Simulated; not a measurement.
# ¹⁷O NMR of the central transition in WO3 under strain

Cell: a refined structure from the COD, relaxed with PBE at fixed cell and then changed (z stretched by 2 %, ions relaxed).

```cif
data_structure
_symmetry_space_group_name_H-M 'P 1'
_symmetry_Int_Tables_number 1
_cell_length_a 7.2980
_cell_length_b 7.2980
_cell_length_c 3.9770
_cell_angle_alpha 90.000
_cell_angle_beta 90.000
_cell_angle_gamma 120.000
_cell_volume 183.44
loop_
_atom_site_label
_atom_site_type_symbol
_atom_site_fract_x
_atom_site_fract_y
_atom_site_fract_z
_atom_site_occupancy
W1 W 0.50000 0.00000 0.00000 1
W2 W 0.50000 0.50000 0.00000 1
W3 W 0.00000 0.50000 0.00000 1
O4 O 0.50000 0.00000 0.50000 1
O5 O 0.50000 0.50000 0.50000 1
O6 O 0.00000 0.50000 0.50000 1
O7 O 0.21174 0.42347 0.00000 1
O8 O 0.78826 0.21174 0.00000 1
O9 O 0.57653 0.78826 0.00000 1
O10 O 0.78826 0.57653 0.00000 1
O11 O 0.21174 0.78826 0.00000 1
O12 O 0.42347 0.21174 0.00000 1
```

Sites (sets of like atoms) are named by element and the number of their first atom in this list.

Computed with an electronic-structure code: DFT, PBE, plane waves and PAW, scalar-relativistic, 420 eV cutoff, Γ-centred 5×5×8 k-points, Fermi–Dirac smearing 0.02 eV.

¹⁷O has I = 5/2 and Q = -25.58 mb (Pyykkö 2018); at 14.1 T its Larmor frequency is ν₀ = 81.4 MHz. Only the quadrupole interaction is simulated: positions count from each site's isotropic chemical shift, and J coupling is left out, as are shift anisotropy and dipolar coupling, which fast spinning averages.

The O sites: O4 (atoms 4, 5, 6; 2 W at 1.99 Å, angle 180°); O7 (atoms 7, 8, 9, 10, 11, 12; 2 W at 1.89 Å, angle 150°).

Fitted components of the simulated spectrum:

```
component  |C_Q| (MHz)     η
        A         1.16  0.11
        B         3.34  0.00
```

**Question.** Which site most likely gives which component?

**Answer.** By the calculation, A is O7, B is O4. At O7 V_zz runs parallel to the line that joins its two neighbours (within 1°). At O4 V_zz points along the line of its two bonds (within 1°). Like point charges on the first shell alone (each adding as 1/d³) would put O7 above O4: the covalent part of each bond and the atoms beyond the first shell count as well.

Without spin–orbit coupling the gradients at and beside W can be off by some per cent, at some sites by more.

The run behind this (12 atoms in its input) needed 8.1 s of wall time on 4 threads of Arm Neoverse V2, with a peak memory of 0.7 GiB. The command was `dft run input.yaml --threads 4 --pin off --max-ram 8192MiB --backend cpu --events-out ev --progress --plain --runs-dir out`. The host was shared, and the program was a development build.
